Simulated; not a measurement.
The calculation used an electronic-structure code, DFT PBE, scalar-relativistic, plane waves, PAW. Cutoff 420 eV, Γ-centred meshes of about 0.25 Å⁻¹ or finer for metals and 0.3 Å⁻¹ for insulators (2π included), Gaussian smearing. Collinear spin where magnetic atoms keep a moment.

All energies are static (0 K, no zero-point motion).

Compare these two cells of ScF6, each relaxed at this level.

1. (ferromagnetic moments up to 0.4 μB) Space group P4/mmm (No. 123), tetragonal, a = 4.100 Å, c = 6.352 Å. Around Sc lie 6 F at 1.99–2.05 Å; F on a site of symmetry 4mm has 1 F at 1.40 Å; around F on a second site of symmetry 4mm lie 1 Sc at 1.99 Å and 1 F at 2.36 Å; F on a site of symmetry mmm is surrounded by 2 Sc at 2.05 Å.

2. (no moments) Space group P-31m (No. 162), trigonal, a = 5.698 Å, c = 9.106 Å. Sc has 6 F at 2.05 Å; F on its first site has 1 F at 1.42 Å; F on its second site has 2 Sc at 2.05 Å.

Question: Which is lower in energy, and by how much?

Answer: Cell 2 is lower, by 121 meV/atom. Cell 1 has space group P4/mmm (No. 123), 15.3 Å³/atom and no gap on its mesh; cell 2 has space group P-31m (No. 162), 18.3 Å³/atom and a gap of 3.17 eV. Cell 1 and cell 2 both hold F–F pairs. Their magnetic states differ too. Both come from trial cells of a structure search, whose lowest cell (P-1, 17.9 Å³/atom) lies 12 meV/atom below the lower of the two.

Weakly bound directions are ill-defined at this level, which has no dispersion term (P4/mmm, P-31m), and this can change margins and order among such cells. Kohn–Sham gaps at this level usually fall short of measured ones. The magnetic state reached may not be the lowest. Cell 2 has imaginary phonons (to 39i cm⁻¹), so it is a saddle point at this level. Other cells relaxed within their symmetry can be saddle points. Some candidate types were left out of the draw beforehand, so a known form may be missing.

Wall time of the runs, where recorded: PBE cell relaxation (3 runs, 7 to 14 atoms), 63 s to 2.3 min each on 1 to 4 threads; PBE phonon run, 7.4 min on 3 threads. They ran on AMD EPYC 9R45 (Zen 5). Launch command of the longest: `dft run input.yaml --threads 3 --pin off --max-ram 7680MiB --backend cpu --events-out ev --progress --plain --runs-dir out`. The times give a sense of scale, and aren't a controlled comparison. The hosts were shared, so the times are rough. The program was a development build.
